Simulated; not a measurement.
## ScC: formation energy and pressure as volume per atom varies

Plane-wave density functional theory, PAW datasets, Gaussian smearing 0.05 eV: one cell in which all forces lie under 0.002 eV/angstrom; stress (xx yy zz yz xz xy) and pressure positive in compression; site moments are of spin alone; formation energy from the elements run alike, uncorrected. The results are calculated, by an electronic-structure code.

Cell of the first row (space group Fm-3m, No. 225):
```
CELL_PARAMETERS angstrom
0.00000 2.29670 2.29670
2.29670 0.00000 2.29670
2.29670 2.29670 0.00000
ATOMIC_POSITIONS crystal
Sc 0.50000 0.50000 0.50000
C 0.00000 0.00000 0.00000
```

Settings of every row: paw set soft_2; functional PBE; spin treatment none; moment partition spheres; spin axis none; wave cutoff 420 eV; k mesh 12x12x12; SCF start atoms; lower state search light; symmetry use detected.

Atom first moment, atom hubbard u: 0 on all atoms.

Limits: the cell comes from a prototype or a list of computed structures and needn't be the stable phase.

```csv
row,volume per atom (Å³),formation energy (eV per atom),pressure (GPa),energy above relaxed cell (meV per atom)
1,12.114,-0.1246,9.71,20.54
2,12.307,-0.1346,6.80,10.61
3,12.563,-0.1426,3.24,2.59
4,12.819,-0.1452,0.01,0
5,12.895,-0.145,-0.88,0.18
6,13.076,-0.1428,-2.91,2.32
7,13.332,?,?,?
8,13.717,-0.1184,-9.06,26.75
9,14.101,-0.093,-12.08,52.2
```

Question: what formation energy and pressure should row 7 give?

Worked fit of formation energy. Take u = (V_r/V)^(2/3) − 1 with V_r = 12.857 Å³ an atom, which is twice the finite (Eulerian) strain; such expansions in the strain, on which the Birch-Murnaghan equation of state is built, carry the rest volume and the bulk modulus. The shown rows have u = 0.04048, 0.02958, 0.01554, 0.00198, -0.00197, -0.0112, -0.04225, -0.05971. Least squares give formation energy = −0.14514 − 0.0507 × u + 13.775 × u² eV per atom; a straight line predicts inner rows, each left out in turn, worse (root mean square 0.012 against 2.8e-05 eV per atom). All shown rows lie on it to the printed digit. The withheld row has u = -0.0239, so the fit gives −0.14514 − 0.0507 × (-0.0239) + 13.775 × (-0.0239)² = -0.1361 eV per atom.

The calculation gave -0.1361 eV per atom. The fit meets it to the printed digit.

Worked fit of pressure. Take u = (V_r/V)^(2/3) − 1 with V_r = 12.857 Å³ an atom, which is twice the finite (Eulerian) strain; such expansions in the strain, on which the Birch-Murnaghan equation of state is built, carry the rest volume and the bulk modulus. The shown rows have u = 0.04048, 0.02958, 0.01554, 0.00198, -0.00197, -0.0112, -0.04225, -0.05971. Least squares give pressure = −0.432 + 228.01 × u + 554.3 × u² GPa; a straight line predicts inner rows, each left out in turn, worse (root mean square 0.49 against 0.012 GPa). The rows lie off it by 0.00, 0.00, -0.01, -0.01, 0.00, 0.01, 0.02, -0.01. The pressure vanishes at u = 0.0019, or V = 12.82 Å³ an atom, and there the bulk modulus at fixed shape and fractions is B = −V dP/dV = (2/3)(1 + u) dP/du = 154 GPa. The withheld row has u = -0.0239, so the fit gives −0.432 + 228.01 × (-0.0239) + 554.3 × (-0.0239)² = -5.56 GPa.

The calculation gave -5.56 GPa. The fit meets it to the printed digit.

The other values of row 7: energy above relaxed cell 9.11 meV per atom.

Run times: 9 timed runs behind this (PBE single point; inputs of 2 atoms) took 0.63 to 0.91 s of wall time each (median 0.73 s), on 2 threads of Intel Xeon Platinum 8488C (Sapphire Rapids). Launch command: `dft run input.yaml --threads 2 --pin off --max-ram 2662MiB --backend cpu --events-out ev --progress --plain --runs-dir out`. The hosts were shared, so the times are rough. The program was a development build.
